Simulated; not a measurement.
**TaP2 (CdI2 type): equation of state**

An exercise on one series of results from a longer session: the logs are not shown, and one member is left open.

Program: an electronic-structure code. Level of theory: DFT PBE, scalar-relativistic, plane waves, PAW. These are calculated values, not measurements.

1 further run of the same task is left out (it didn't finish). Runs told in other sessions of the task aren't counted.

## Starting point

It takes space group P-3m1 (No. 164, trigonal). Conventional cell: a = 3.181 Å, b = 3.181 Å, c = 5.432 Å, α = 90.00°, β = 90.00°, γ = 120.00°. Around Ta (site symmetry -3m) lie 6 P at 2.54 Å. P (site symmetry 3m) has 3 Ta at 2.54 Å and 3 P at 2.66 Å in its first shell of neighbours.

Coordinates:

```cif
data_structure
_symmetry_space_group_name_H-M 'P-3m1'
_symmetry_Int_Tables_number 164
_cell_length_a 3.1813
_cell_length_b 3.1813
_cell_length_c 5.4317
_cell_angle_alpha 90.000
_cell_angle_beta 90.000
_cell_angle_gamma 120.000
_cell_volume 47.61
loop_
_atom_site_label
_atom_site_type_symbol
_atom_site_symmetry_multiplicity
_atom_site_Wyckoff_symbol
_atom_site_fract_x
_atom_site_fract_y
_atom_site_fract_z
_atom_site_occupancy
Ta1 Ta 1 a 0.00000 0.00000 0.00000 1
P1 P 2 d 0.33333 0.66667 0.32245 1
```

This cell comes from an earlier session at PBE: 15.869 Å³/atom at 0.00 GPa, on a 12×12×8 mesh.

Volume factors to run: 0.980, 1.020, 0.960, 1.040, 1.070, 1.100, 0.945.

Set-up of the first run:

Input file input.yaml:

```yaml
crystal:
  lattice:
    - [3.1599777616, 0.0, 0.0]
    - [-1.5799888808, 2.7366210169, 0.0]
    - [0.0, 0.0, 5.3952296929]
  atoms:
    - { symbol: Ta, position: [0.0, 0.0, 0.0] }
    - { symbol: P, position: [0.3333333333, 0.6666666667, 0.3224528536] }
    - { symbol: P, position: [0.6666666667, 0.3333333333, 0.6775471464] }
basis:
  ecutwfc: 420
  ecutrho_ratio: 4
kpoints:
  mp_grid: { grid: [12, 12, 8] }
hamiltonian:
  xc: pbe
scf:
  occupations: { method: gaussian, width: 0.05 }
output:
  forces: true
  stress: true
  eigenvalues: true
relax:
  f_tol: 0.01
  max_steps: 40
  cell: { stress_tol: 0.1, fix: [volume] }
```

The run is started by

```sh
$ dft run input.yaml --threads 2 --pin off --max-ram 2662MiB --backend cpu --events-out ev --progress --plain --runs-dir out
```

Among the steps run: At 0.980 of the relaxed volume; Scaling the volume by 1.020; At 0.960 of the relaxed volume; Scaling the volume by 1.040; Scaling the volume by 1.070; At 1.100 of the relaxed volume; Volume × 0.945.

One table of the session follows, with a row left open; its other results are not shown here.

It belongs to the step «Energy and pressure against volume». 

```
volume (Å³/atom)  energy (meV/atom)  pressure (GPa)
          14.997              13.94            5.67
          15.235               6.78            3.89
          15.552               1.30            1.69
          15.869               0.00            0.00
          16.187               1.13           -1.05
          16.504               4.25           -2.02
          16.980                  ?               ?
          17.456              23.91           -4.43
```

Estimate the missing values for volume (Å³/atom) = 16.980.

Worked estimate for «energy (meV/atom)». A straight line through the neighbours (16.504, 4.25) and (17.456, 23.91) gives 4.25 + (23.91 − 4.25) × (16.980 − 16.504) / (17.456 − 16.504) = 14.08; a parabola fitted to 3 rows on both sides gives 12.15.

The run gave: energy (meV/atom): 12.26; pressure (GPa): -3.37. In «energy (meV/atom)» the line misses by +1.82 and the parabola by -0.11.

Wall-clock times with 3 atoms in the input, where recorded: PBE fixed-volume relaxation (7 runs), 13 to 19 s each; PBE single point, 24 s. They ran on 2 threads of Arm Neoverse V1. The times give a sense of scale, and aren't a controlled comparison. The hosts were shared, and the program was a development build.
